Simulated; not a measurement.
Method: DFT PBE, scalar-relativistic, plane waves, PAW. All cells share a 420 eV cutoff and Γ-centred k meshes spaced at most about 0.3 Å⁻¹ (about 0.25 or finer for metals, 2π included). No spin polarisation.

All energies are static (0 K, no zero-point motion).

Question: Order these relaxed structures of Be₂Se₃ by energy, lowest first, with the energy over the lowest of them.
A.

```xyz
5
Lattice="4.5837 0.0000 0.0000 -2.2918 3.9696 0.0000 0.0000 0.0000 4.8041" Properties=species:S:1:pos:R:3 pbc="T T T"
Be    0.0000    2.6464    1.0974
Be    2.2918    1.3232    3.7066
Se    0.0000    0.0000    0.0000
Se    0.0000    2.6464    3.5346
Se    2.2918    1.3232    1.2695
```

B.

```xyz
5
Lattice="3.7826 0.0000 0.0000 0.0000 3.7826 0.0000 0.0000 0.0000 7.1876" Properties=species:S:1:pos:R:3 pbc="T T T"
Be    0.0000    1.8913    1.3040
Be    1.8913    0.0000    5.8835
Se    0.0000    0.0000    0.0000
Se    1.8913    1.8913    4.7743
Se    1.8913    1.8913    2.4132
```

Answer: B (0 meV/atom), A (679 meV/atom). Forms: B P-4m2; A P-3m1. Counting Se atoms around Be (those within 1.25 times the shortest such distance or 1.15 times the sum of covalent radii, 1.27 where that leaves under three): B has Be 4; A has Be 8. B holds Se–Se pairs (shortest 2.36 Å); in A the shortest Se–Se distance is 2.94 Å, near bonding range too. Both come from invented guesses. The lowest form computed isn't among them: it has space group P1 (No. 1), 20.9 Å³/atom and lies 45 meV/atom below the best shown.

Cells relaxed within their symmetry can be saddle points. Some structure types and database cells were kept out of the candidates from the start, so a known form may be missing.
